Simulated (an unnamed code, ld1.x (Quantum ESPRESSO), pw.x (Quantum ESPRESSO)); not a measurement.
Equation-of-state test of one ultrasoft potential (O)

ld1.x (Quantum ESPRESSO) 7.5 input, shortened:

```
&input
   title='O', zed=8., rel=1, dft='PBE', iswitch=3,
   config='[He] 2s2 2p4'
 /
 &inputp
   pseudotype=3, tm=.true., lloc=-1, rcloc=0.50,
   nlcc=.true., rcore=0.30
 /
4
2S  1  0   2.00   0.00  0.50  0.65  0.0
2S  1  0   0.00   0.50  0.50  0.65  0.0
2P  2  1   4.00   0.00  1.05  1.40  0.0
2P  2  1   0.00   1.70  1.05  1.40  0.0
 &test
   configts(1)='2s2 2p4'
 /
```

Atomic tests: cutoffs needed: 80 Ry and 110 Ry (the cutoffs (Ry, on a coarse ladder) from which the occupation-weighted sum of valence levels, in a spherical-Bessel basis at the reference potential, stays within 10 and 1 mRy of its value at 400 Ry); ghost test: no extra level below or beside the all-electron valence levels (s, p, d, f tested) (spherical-Bessel basis up to 400 Ry, 20 bohr box); largest excitation error: +160 meV (all-electron minus pseudo) for 2s2 2p1, out of 7 test configurations.

Crystal test: fcc O in pw.x 7.5, no spin, 18³ k-points, Fermi–Dirac smearing 0.01 Ry, cutoffs 135/900 Ry. The lattice is a test structure that the element need not adopt, and mesh and smearing are coarse. Spin polarisation is left out.

pw.x input:

```
&control
  calculation='scf', prefix='x', pseudo_dir='./', outdir='./tmp', tstress=.true., disk_io='none'
/
&system
  ibrav=0, nat=1, ntyp=1, ecutwfc=135, ecutrho=900, nbnd=10,
  occupations='smearing', smearing='fd', degauss=0.01
/
&electrons
  conv_thr=1e-09, mixing_beta=0.4, electron_maxstep=70
/
ATOMIC_SPECIES
O 1.0 O.UPF
CELL_PARAMETERS angstrom
  0.00000000 1.59010824 1.59010824
  1.59010824 0.00000000 1.59010824
  1.59010824 1.59010824 0.00000000
ATOMIC_POSITIONS crystal
O 0.0000 0.0000 0.0000
K_POINTS automatic
18 18 18 0 0 0
```

```bash
pw.x < O.scf.in > O.scf.out
```

**Question.** How does the run end?

**Answer.** Failed: no self-consistency to 1e-9 Ry within 70 iterations.  The log shows:

```
     kinetic-energy cutoff     =     135.0000  Ry
     charge density cutoff     =     900.0000  Ry
     scf convergence threshold =      1.0E-09
     Exchange-correlation= PBE
     number of k points=   195  Fermi-Dirac smearing, width (Ry)=  0.0100
     iteration #  1     ecut=   135.00 Ry     beta= 0.40
     negative rho (up, down):  2.945E-04 0.000E+00
     total energy              =     -32.84056755 Ry
     estimated scf accuracy    <       5.99940794 Ry
     iteration #  2     ecut=   135.00 Ry     beta= 0.40
     negative rho (up, down):  1.710E-05 0.000E+00
     total energy              =     -34.85755511 Ry
     estimated scf accuracy    <       1.47626854 Ry
     iteration #  3     ecut=   135.00 Ry     beta= 0.40
     negative rho (up, down):  1.443E-05 0.000E+00
     total energy              =     -34.71126527 Ry
     estimated scf accuracy    <       0.57677434 Ry
     iteration #  4     ecut=   135.00 Ry     beta= 0.40
     total energy              =     -34.64268539 Ry
     estimated scf accuracy    <       0.26269518 Ry
     [... 62 iterations left out ...]
     iteration # 67     ecut=   135.00 Ry     beta= 0.40
     total energy              =     -34.71395635 Ry
     estimated scf accuracy    <       0.07383589 Ry
     iteration # 68     ecut=   135.00 Ry     beta= 0.40
     negative rho (up, down):  7.144E-06 0.000E+00
     total energy              =     -34.70387943 Ry
     estimated scf accuracy    <       0.22979923 Ry
     iteration # 69     ecut=   135.00 Ry     beta= 0.40
     negative rho (up, down):  2.722E-05 0.000E+00
     total energy              =     -34.66856116 Ry
     estimated scf accuracy    <       0.21500907 Ry
     iteration # 70     ecut=   135.00 Ry     beta= 0.40
     negative rho (up, down):  6.818E-05 0.000E+00
     total energy              =     -34.65778097 Ry
     estimated scf accuracy    <       0.19257654 Ry
     convergence NOT achieved after  70 iterations: stopping
     Message from routine punch:
     Nothing written, as per user request (disk_io='none')
```
